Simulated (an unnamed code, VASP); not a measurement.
# B107N107O (V_B-O_N) in two plane-wave programs, part 2 of 2

Wanted: the spread between two codes on one cell, functional and k mesh. The cell is taken from a series of runs on this material, whose earlier steps may have relaxed, scaled, displaced or heated it; both programs get it as it stands.

VASP 6.6.1 and the unnamed code.

So far: Set-up; the unnamed code: single point, PBEsol.

## 3. VASP: single point, PBEsol

Level of this step: PBEsol, spin-polarised from a ferromagnetic start; plane waves and PAW (B, N, O) (VASP).

The same cell, functional, mesh and smearing now go to VASP, with its own data sets.

Lines of VASP's logs that name or quote its potential files are left out.

INCAR

```
SYSTEM = B107N107O
PREC = Accurate
ENCUT = 520
EDIFF = 1E-06
NELM = 200
ISMEAR = -1
SIGMA = 0.01
LREAL = Auto
ALGO = Normal
GGA = PS
NBANDS = 581
ISPIN = 2
MAGMOM = -0 -0 -0 0 0 -0 -0 -0 -0 -0 -0 -0 -0 -0 -0 0 0 -0 -0 -0 -0 -0 -0 -0 -0 -0 -0 0 -0 0 -0 -0 -0 -0 -0 -0 -0 -0 -0 0 0 -0 -0 -0 -0 -0 -0 -0 -0 0 -0 0 0 -0 0 -0 -0 -0 0 -0 0 0 0 0 -0 0 -0 -0 -0 0 -0 -0 -0 -0 -0 0 0 -0 -0 -0 -0 -0 -0 -0 -0 0 0 0 -0 0 0 -0 0 -0 -0 -0 -0 -0 0 0 -0 -0 -0 -0 -0 -0 -0 0 0 0 0 0 0 0 0 0 0 -0 0 0 -0 0 0 0 0 0 -0 0 0 0 0 -0 0 0 0 0 0 0 0 0 0 -0 0 -0 0 0 0 0 0 -0 0 0 0 0 0 0 -0 0 0.01 0.01 -0 0 0 0 0 0 0 -0 -0 0 0.04 0.41 -0 -0 0 0 0 -0 0 0 0 0 0 0 0 -0 0 0 -0 0 -0 -0 0 0.41 0.04 0 -0 0 -0 -0 0 0 -0 0 0 0.04 0.01 0.04 0 -0 0 -0 -0 0 0.05
LORBIT = 11
LWAVE = .FALSE.
LCHARG = .FALSE.
ISIF = 2
NUPDOWN = 2
LASPH = .TRUE.
GGA_COMPAT = .FALSE.
```

POSCAR

```
B107N107O
1.0
   11.2680000000      6.5055840000      0.0000000000
  -11.2680000000      6.5055840000      0.0000000000
    0.0000000000      0.0000000000     13.3220000000
B N O
107 107 1
Direct
    0.0000631393      0.2221691409      0.1250534374
    0.1111787861      0.1110664314      0.1250489165
[... 3 atom lines left out ...]
    0.2202353963      0.2203399796      0.3749219687
[... 10 atom lines left out ...]
    0.1097947082      0.3322046186      0.3747713691
    0.2217905736      0.5537934336      0.3744661757
[... 21 atom lines left out ...]
    0.3320919480      0.1098878868      0.3751045887
[... 1 atom line left out ...]
    0.5536813131      0.2218753447      0.3754418092
[... 6 atom lines left out ...]
    0.3334592078      0.5555673601      0.1259799142
    0.4447245357      0.4446011793      0.1258536431
    0.5557047494      0.3333571223      0.1252269724
    0.3323440232      0.4411267291      0.3748512948
    0.4410172863      0.3324321220      0.3750252449
    0.3332634418      0.5558270124      0.6247195062
    0.4445089658      0.4448487007      0.6241055614
    0.5554735791      0.3335815982      0.6239530626
[... 5 atom lines left out ...]
    0.5556471166      0.6665258402      0.1260366532
[... 1 atom line left out ...]
    0.4422863958      0.6646268403      0.3785140730
[... 3 atom lines left out ...]
    0.5554309150      0.6668056654      0.6241785223
[... 15 atom lines left out ...]
    0.6666838599      0.5555238318      0.1257985036
[... 2 atom lines left out ...]
    0.6644994702      0.4423603006      0.3715884490
[... 2 atom lines left out ...]
    0.6664312725      0.5557696154      0.6239276675
[... 8 atom lines left out ...]
    0.6682931693      0.7787927094      0.3783090215
    0.7786764965      0.6684110155      0.3717602356
[... 24 atom lines left out ...]
    0.2205999922      0.3314584891      0.3748121887
[... 21 atom lines left out ...]
    0.3313483920      0.2206942943      0.3750465999
[... 8 atom lines left out ...]
    0.3334361129      0.4444094876      0.1262481133
    0.4445228239      0.3333139592      0.1259351916
    0.5556327769      0.5555275578      0.1253539507
    0.3325934343      0.5523693596      0.3749071898
    0.5522487307      0.3326646022      0.3750063537
    0.3332221796      0.4446459594      0.6240073624
    0.4443154876      0.3335595553      0.6236828773
    0.5554328067      0.5557536090      0.6246343875
[... 4 atom lines left out ...]
    0.4445011671      0.6665970196      0.1260884622
[... 2 atom lines left out ...]
    0.4431234139      0.7774790748      0.3762773699
    0.5553053408      0.6783607260      0.3880877464
[... 1 atom line left out ...]
    0.4442429500      0.6668298222      0.6251441790
[... 16 atom lines left out ...]
    0.6667071029      0.4443375234      0.1248346543
[... 2 atom lines left out ...]
    0.6782392217      0.5553978183      0.3624371412
    0.7773733670      0.4432250767      0.3737280412
[... 1 atom line left out ...]
    0.6665025091      0.4446225695      0.6238686351
[... 5 atom lines left out ...]
    0.6667325953      0.7777164030      0.1258036307
[... 2 atom lines left out ...]
    0.6662377599      0.8898394419      0.3764408864
    0.7787095584      0.7788286958      0.3749645980
    0.8897271628      0.6663409512      0.3735090168
[... 1 atom line left out ...]
    0.7776220548      0.6668556711      0.6241743160
[... 4 atom lines left out ...]
    0.4372432256      0.4373380534      0.3749243898
```

KPOINTS

```
Automatic mesh
0
Gamma
1 1 1
0 0 0
```

PAW data sets: B, N and O (PBE family, release 64).

Run with:

```
$ export OMP_NUM_THREADS=3
$ mpirun -np 1 vasp_gam
```

Numbers of over 12 decimals in the logs are rounded to 6 here.

Output:

```text
[banner, memory and clock lines left out]
running    1 mpi-ranks, on    1 nodes
[...]
Offloading initialized ...    1 GPUs detected
[...]
|                                                                             |
|               ----> ADVICE to this user running VASP <----                  |
|                                                                             |
|     You enforced a specific xc type in the INCAR file but a different       |
|     [... a line on the potential file left out ...]
|     I HOPE YOU KNOW WHAT YOU ARE DOING!                                     |
|                                                                             |

 LDA part: xc-table for (Slater+PW92), standard interpolation
 POSCAR, INCAR and KPOINTS ok, starting setup
[...]
entering main loop
       N       E                     dE             d eps       ncg     rms          rms(c)
DAV:   1     0.807187139234E+04    0.80719E+04   -0.48817E+05  2332   0.148E+03
DAV:   2    -0.113777421893E+04   -0.92096E+04   -0.86175E+04  3464   0.379E+02
DAV:   3    -0.211441271497E+04   -0.97664E+03   -0.96390E+03  2704   0.126E+02
DAV:   4    -0.214020310530E+04   -0.25790E+02   -0.25724E+02  2768   0.217E+01
[...]
DAV:  16    -0.195751828934E+04   -0.37931E-04   -0.43477E-05  2632   0.109E-02    0.923E-03
DAV:  17    -0.195751829304E+04   -0.36978E-05   -0.14453E-05  2656   0.533E-03    0.667E-03
DAV:  18    -0.195751829313E+04   -0.94074E-07   -0.14807E-06  1800   0.193E-03
   1 F= -.19575183E+04 E0= -.19575183E+04  d E =-.458240E-10  mag=     1.9998
```

OUTCAR, selected parts (step 3):

```text
 magnetization (x)
# of ion       s       p       d       tot
------------------------------------------
    1       -0.000  -0.000   0.000  -0.000
    2       -0.000  -0.000   0.000  -0.000
    3       -0.000  -0.000   0.000  -0.000
    4       -0.000   0.000   0.000   0.000
    5       -0.000   0.000   0.000   0.000
    6       -0.000  -0.000   0.000  -0.000
[...]
213       -0.000  -0.000   0.000  -0.000
  214       -0.000  -0.000   0.000  -0.000
  215        0.006   0.058   0.000   0.065
--------------------------------------------------
tot          0.098   1.422   0.000   1.520
```

The run ends at a pressure of 1.04 GPa, with forces up to 0.079 eV/Å.

## 4. Side by side

Known differences besides the potentials themselves: VASP starts from the moments at which the unnamed code ended; the cutoff is 420 eV in the unnamed code and 520 eV in VASP (PREC = Accurate, projectors in real space); the unnamed code makes its cores anew for this functional, VASP keeps those of its PBE data sets; site moments are counted in spheres of each program's own size. Total energies have different zeros and are not compared.

Compared:

| quantity | unnamed code | VASP | difference |
| --- | --- | --- | --- |
| total moment, fixed by the input (μB) | 2.00 | 2.00 | 0.00 |
| moment on N194 (μB) | 0.41 | 0.57 | -0.16 |
| moment on N172 (μB) | 0.41 | 0.57 | -0.16 |
| moment on O215 (μB) | 0.05 | 0.07 | -0.01 |

The largest component of a force difference here is 81 meV/Å.

## 5. What came out

```
difference in moment on N194 (single point, PBEsol) : -0.16 μB
```

**Reading.** The difference in moment on N194 is -0.16 μB (single point, PBEsol). How closely two codes agree says nothing of how well the functional describes the real material.

[Lines on the potential files, build, host, timing and source positions are cut from VASP's logs without a mark.]

[Logs are printed without paths, hosts, clocks, repeated set-up lines and the standing remarks that a program may print on its own settings, such as how far it seeks lower states.]

[Hosts, paths, dates, database ids (printed as entryN), source tags and the programs' standing remarks are cut or masked in the printed files.]

[VASP runs that did not converge can be left out without a line of their own.]
